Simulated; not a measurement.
**ThSb (rocksalt): zero-pressure volume and bulk modulus with PBE + D4**

Aim: take the cell of ThSb (rocksalt) to zero pressure with PBE + D4, then fit an equation of state.

Computed with an electronic-structure code (DFT PBE + D4, scalar-relativistic, plane waves, PAW, unless a step's input says otherwise).

2 further runs of the same task are left out: 1 for a known fault of the program, 1 that didn't finish.

## (1) The system as given

It takes space group Fm-3m (No. 225, cubic). The conventional cell has a = 6.318 Å, b = 6.318 Å, c = 6.318 Å, α = 90.00°, β = 90.00°, γ = 90.00°. Th (site symmetry m-3m) is surrounded by 6 Sb at 3.16 Å. Sb (site symmetry m-3m) is surrounded by 6 Th at 3.16 Å.

Coordinates:

```cif
data_structure
_symmetry_space_group_name_H-M 'Fm-3m'
_symmetry_Int_Tables_number 225
_cell_length_a 6.3180
_cell_length_b 6.3180
_cell_length_c 6.3180
_cell_angle_alpha 90.000
_cell_angle_beta 90.000
_cell_angle_gamma 90.000
_cell_volume 252.20
loop_
_atom_site_label
_atom_site_type_symbol
_atom_site_symmetry_multiplicity
_atom_site_Wyckoff_symbol
_atom_site_fract_x
_atom_site_fract_y
_atom_site_fract_z
_atom_site_occupancy
Th1 Th 4 b 0.50000 0.00000 0.00000 1
Sb1 Sb 4 a 0.00000 0.00000 0.00000 1
```

An earlier run on this cell at PBE gave 2.12 GPa at 31.525 Å³/atom (6×6×6 mesh), metallic.

## (2) At the given cell

Contents of input.yaml:

```yaml
crystal:
  lattice:
    - [0.0, 3.158998374, 3.158998374]
    - [3.158998374, 0.0, 3.158998374]
    - [3.158998374, 3.158998374, 0.0]
  atoms:
    - { symbol: Th, position: [0.5, 0.5, 0.5] }
    - { symbol: Sb, position: [0.0, 0.0, 0.0] }
basis:
  ecutwfc: 420
  ecutrho_ratio: 4
kpoints:
  mp_grid: { grid: [6, 6, 6] }
hamiltonian:
  xc: pbe
  dispersion: d4
scf:
  occupations: { method: gaussian, width: 0.05 }
output:
  forces: true
  stress: true
  eigenvalues: true
```

Command:

```sh
$ dft run input.yaml --threads 4 --pin off --max-ram 6144MiB --backend cpu --events-out ev --progress --plain --runs-dir out
```

Further steps of the session: A step to a new volume; A step to a new volume; Volume × 0.98 of the new zero; Volume × 1.02 of the new zero; Volume × 0.96 of the new zero; Volume × 1.04 of the new zero.

Before running it: what results should come out? Wanted: V0; B0; gap on the mesh; dispersion energy.

As calculated:

```
         quantity           value
               V0  31.303 Å³/atom
               B0          86 GPa
  gap on the mesh    none (metal)
dispersion energy   -549 meV/atom
      time in all           3.7 s
```

What this shows: PBE + D4 puts the minimum at 31.30 Å³/atom, -0.7 % from the cell given, which stood at 2.1 GPa under PBE, with a bulk modulus of 86 GPa. Spin–orbit coupling is left out, though the cell holds Th; in elements this heavy it can shift levels and gaps by tenths of an eV.

Time and hardware: 8 of the runs behind this (inputs of 2 atoms) needed 0.47 to 0.63 s of wall time each (median 0.52 s), on 4 threads of Arm Neoverse V2. Of these: PBE single point, 0.47 s. The hosts were shared, and the program was a development build.
